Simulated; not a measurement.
Two states of PdF$_{2}$

```yaml
crystal:
  lattice:
    - [5.15126, 0.00000, 0.00000]
    - [0.00000, 5.15126, 0.00000]
    - [0.00000, 0.00000, 3.38619]
  atoms:
    - { symbol: Pd, position: [0.00000, 0.00000, 0.00000] }
    - { symbol: Pd, position: [0.50000, 0.50000, 0.50000] }
    - { symbol: F, position: [0.30400, 0.30400, 0.00000] }
    - { symbol: F, position: [0.69600, 0.69600, 0.00000] }
    - { symbol: F, position: [0.80400, 0.19600, 0.50000] }
    - { symbol: F, position: [0.19600, 0.80400, 0.50000] }
```

Method: r2SCAN, with U_eff = 1.35 eV on Pd d (all-electron-ortho-atomic projectors); PAW, plane waves to 500 eV, 5×5×7 Γ-centred mesh, fermi-dirac occupations (width 0.1 eV), atoms fixed.

State A: Pd1 up, Pd2 up (collinear spin). State B: Pd1 up, Pd2 down (collinear spin).

**Question.** Which state is lower, and how do they differ?

**Answer.** State B is lower by 28.6 meV an atom at zero smearing.

| state | free energy (meV/atom) | largest moment in a small sphere (μB) | net moment (μB/cell) | gap on mesh (eV) | pressure (GPa) | largest force (eV/Å) |
| --- | --- | --- | --- | --- | --- | --- |
| A | 28.6 | 1.49 | 4.00 | 1.12 | -4.4 | 0.09 |
| B | 0.0 | 1.43 | 0.00 | 2.15 | -5.3 | 0.00 |

Origin: a known structure type with other elements, at an estimated volume, so it need not be a known compound. Caveats: an odd or shifted mesh can miss the band edges, so this level's true gap may be smaller.

Of two timed runs behind this (inputs of 6 atoms), the shorter needed 46 s of wall time and the longer 62 s, on one thread (processor not recorded). The program was a development build.
